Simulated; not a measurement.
Method: DFT PBE, scalar-relativistic, plane waves, PAW. All cells share a 420 eV cutoff and Γ-centred k meshes spaced about 0.3 Å⁻¹ or finer (0.25 for metals, 2π included). No spin polarisation.

These are static total energies at zero pressure.

Two relaxed structures of CaSn2O5:

A.

```yaml
crystal:
  lattice:
    - [3.70998, 0.00000, 0.00000]
    - [0.00000, 11.99444, 0.00000]
    - [0.00000, 0.00000, 5.25700]
  atoms:
    - { symbol: Ca, position: [0.00000, 0.50000, 0.83126] }
    - { symbol: Ca, position: [0.50000, 0.00000, 0.16874] }
    - { symbol: Sn, position: [0.50000, 0.65422, 0.34940] }
    - { symbol: Sn, position: [0.50000, 0.34578, 0.34940] }
    - { symbol: Sn, position: [0.00000, 0.15422, 0.65060] }
    - { symbol: Sn, position: [0.00000, 0.84578, 0.65060] }
    - { symbol: O, position: [0.50000, 0.62191, 0.99135] }
    - { symbol: O, position: [0.50000, 0.37809, 0.99135] }
    - { symbol: O, position: [0.50000, 0.50000, 0.51735] }
    - { symbol: O, position: [0.00000, 0.67522, 0.52501] }
    - { symbol: O, position: [0.00000, 0.32478, 0.52501] }
    - { symbol: O, position: [0.00000, 0.12191, 0.00864] }
    - { symbol: O, position: [0.00000, 0.87809, 0.00864] }
    - { symbol: O, position: [0.00000, 0.00000, 0.48265] }
    - { symbol: O, position: [0.50000, 0.82478, 0.47499] }
    - { symbol: O, position: [0.50000, 0.17522, 0.47499] }
```

B.

```yaml
crystal:
  lattice:
    - [2.00006, -5.45083, 0.00000]
    - [2.00006, 5.45083, 0.00000]
    - [0.00000, 0.00000, 10.85294]
  atoms:
    - { symbol: Ca, position: [0.80722, 0.19278, 0.75000] }
    - { symbol: Ca, position: [0.19278, 0.80722, 0.25000] }
    - { symbol: Sn, position: [0.13177, 0.86823, 0.93717] }
    - { symbol: Sn, position: [0.13177, 0.86823, 0.56283] }
    - { symbol: Sn, position: [0.86823, 0.13177, 0.43717] }
    - { symbol: Sn, position: [0.86823, 0.13177, 0.06284] }
    - { symbol: O, position: [0.95250, 0.04750, 0.89080] }
    - { symbol: O, position: [0.95250, 0.04750, 0.60920] }
    - { symbol: O, position: [0.19878, 0.80122, 0.75000] }
    - { symbol: O, position: [0.30580, 0.69420, 0.05326] }
    - { symbol: O, position: [0.30580, 0.69420, 0.44674] }
    - { symbol: O, position: [0.04750, 0.95250, 0.39080] }
    - { symbol: O, position: [0.04750, 0.95250, 0.10920] }
    - { symbol: O, position: [0.80122, 0.19878, 0.25000] }
    - { symbol: O, position: [0.69420, 0.30580, 0.94674] }
    - { symbol: O, position: [0.69420, 0.30580, 0.55326] }
```

Task: Which is lower in energy, and by how much?

Result: B is lower, by 117 meV/atom. A has space group Pmmn (No. 59), 14.6 Å³/atom and a gap of 0.84 eV on its mesh; B has space group Cmcm (No. 63), 14.8 Å³/atom and a gap of 1.54 eV. Counting O atoms around Ca and Sn (those within 1.25 times the shortest such distance or 1.15 times the sum of covalent radii), A has Ca 8, Sn 5 and B has Ca 6, Sn 6. In A, Ca is surrounded by 8 O at 2.48–2.65 Å; around Sn lie 1 O at 1.92 Å and 4 O at 2.05–2.15 Å; around O on a site of symmetry m lie 1 Sn at 1.92 Å and 2 Ca at 2.51 Å; 2 more sites not described. In B, Ca is surrounded by 4 O at 2.20–2.32 Å, 2 O at 2.47 Å and 6 Sn at 3.43–3.46 Å; around Sn lie 6 O at 2.02–2.28 Å, 1 Sn at 3.18 Å and 3 Ca at 3.43–3.46 Å; O on a site of symmetry m is surrounded by 2 Sn at 2.02–2.08 Å and 1 Ca at 2.20 Å; 2 more sites not described. Both come from trial cells of a structure search.

Kohn–Sham gaps at this level usually fall short of measured ones. With atoms moved at random, B came back. A had no clear such test and can be a saddle point.

Time and hardware: of two of the runs behind this (PBE cell relaxation; inputs of 16 atoms), the shorter needed 5.7 min of wall time and the longer 8 min, on one thread of Intel Xeon at 2.7 GHz. Launch command: `dft run input.yaml --threads 1 --pin off --max-ram 2560MiB --backend cpu --events-out ev --progress --plain --runs-dir out`. The hosts were shared with other jobs. The program was a development build.
